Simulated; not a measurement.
Theory: DFT PBE, scalar-relativistic, plane waves, PAW. Cutoff 420 eV, Γ-centred meshes of about 0.25 Å⁻¹ or finer for metals and 0.3 Å⁻¹ for insulators (2π included), Gaussian smearing. No spin polarisation.

These are static total energies at zero pressure.

Two forms of Al₃Ru₂ were relaxed alike.

A.

```cif
data_structure
_symmetry_space_group_name_H-M 'I4/mmm'
_symmetry_Int_Tables_number 139
_cell_length_a 3.1002
_cell_length_b 3.1002
_cell_length_c 14.3690
_cell_angle_alpha 90.000
_cell_angle_beta 90.000
_cell_angle_gamma 90.000
_cell_volume 138.10
loop_
_atom_site_label
_atom_site_type_symbol
_atom_site_symmetry_multiplicity
_atom_site_Wyckoff_symbol
_atom_site_fract_x
_atom_site_fract_y
_atom_site_fract_z
_atom_site_occupancy
Al1 Al 4 e 0.00000 0.00000 0.19401 1
Al2 Al 2 a 0.00000 0.00000 0.00000 1
Ru1 Ru 4 e 0.50000 0.50000 0.10586 1
```

B.

```cif
data_structure
_symmetry_space_group_name_H-M 'P4/mbm'
_symmetry_Int_Tables_number 127
_cell_length_a 6.4235
_cell_length_b 6.4235
_cell_length_c 3.6515
_cell_angle_alpha 90.000
_cell_angle_beta 90.000
_cell_angle_gamma 90.000
_cell_volume 150.66
loop_
_atom_site_label
_atom_site_type_symbol
_atom_site_symmetry_multiplicity
_atom_site_Wyckoff_symbol
_atom_site_fract_x
_atom_site_fract_y
_atom_site_fract_z
_atom_site_occupancy
Al1 Al 2 a 0.50000 0.50000 0.00000 1
Al2 Al 4 h 0.65116 0.15116 0.50000 1
Ru1 Ru 4 g 0.84860 0.34860 0.00000 1
```

**Question.** Which would you expect to be lower, and how large is the difference?

**Answer.** A is lower, by 187 meV/atom. A has Al and Ru ordered on bcc sites, space group I4/mmm (No. 139), 13.8 Å³/atom and no gap on its mesh; B has space group P4/mbm (No. 127), 15.1 Å³/atom and no gap. Counting all near atoms (those within 1.25 times the shortest distance at each site; a plus sign parts nearer from farther groups; a slash parts the counts of unlike sites), A has Al 10+4/14, Ru 14 and B has Al 7+4/4+8, Ru 9. The denser one is the lower, and pressure would at first widen the difference. In A, Al on a site of symmetry 4mm is surrounded by 4 Ru at 2.53 Å, 5 Al at 2.72–2.79 Å, 1 Ru at 2.88 Å and 4 Al at 3.10 Å; around Al on a site of symmetry 4/mmm lie 8 Ru at 2.67 Å, 2 Al at 2.79 Å and 4 Al at 3.10 Å; Ru is surrounded by 8 Al at 2.53–2.67 Å, 1 Al at 2.88 Å and 5 Ru at 3.04–3.10 Å. In B, Al on a site of symmetry 4/m is surrounded by 4 Ru at 2.44 Å and 8 Al at 3.05 Å; Al on a site of symmetry m2m has 6 Ru at 2.56–2.67 Å, 1 Al at 2.75 Å and 4 Al at 3.05 Å; around Ru lie 8 Al at 2.44–2.67 Å and 1 Ru at 2.75 Å. Both come from trial cells of a structure search.

Trial moments fell under 0.15 μB along the way in I4/mmm and P4/mbm; another start might hold them. With atoms moved at random, A came back. B had no clear such test and can be a saddle point.

The preference for A can't be put down to a larger number of short Al–Ru bonds: Ru has 8 Al neighbours within 2.67 Å in both forms, and the shortest Al–Ru contacts are in B. What sets them apart is the rest of the packing. A keeps Al–Al contacts of 2.72–2.79 Å alongside the Al–Ru framework, whereas in B most Al–Al neighbours lie at 3.05 Å, and Ru gains only a single Ru partner. B has the atomic arrangement of U₃Si₂, which suits large metal atoms combined with small metalloid atoms. Al and Ru are much closer in size, so B probably pairs tight Al–Ru contacts with poorly filled space elsewhere. The bcc-derived order of A accommodates both elements more evenly while retaining Al p–Ru d hybridisation, and it matches the Os₂Al₃-type structure known for this compound. The energy difference ranks these two forms only; it doesn't show that A is stable against separation into RuAl and a more Al-rich aluminide.

Wall-clock times, where recorded: PBE single point (2 runs, 5 to 10 atoms), 19 to 46 s each on one thread; PBE cell relaxation (2 runs, 5 to 10 atoms), 99 s to 2.3 min each on one thread; PBE phonon run, 7.5 min on 3 threads. They ran on Intel Xeon Platinum 8488C (Sapphire Rapids). Launch command of the longest: `dft run input.yaml --threads 3 --pin off --max-ram 7680MiB --backend cpu --events-out ev --progress --plain --runs-dir out`. The times give a sense of scale, and aren't a controlled comparison. The hosts were shared, so the times are rough. The program was a development build.
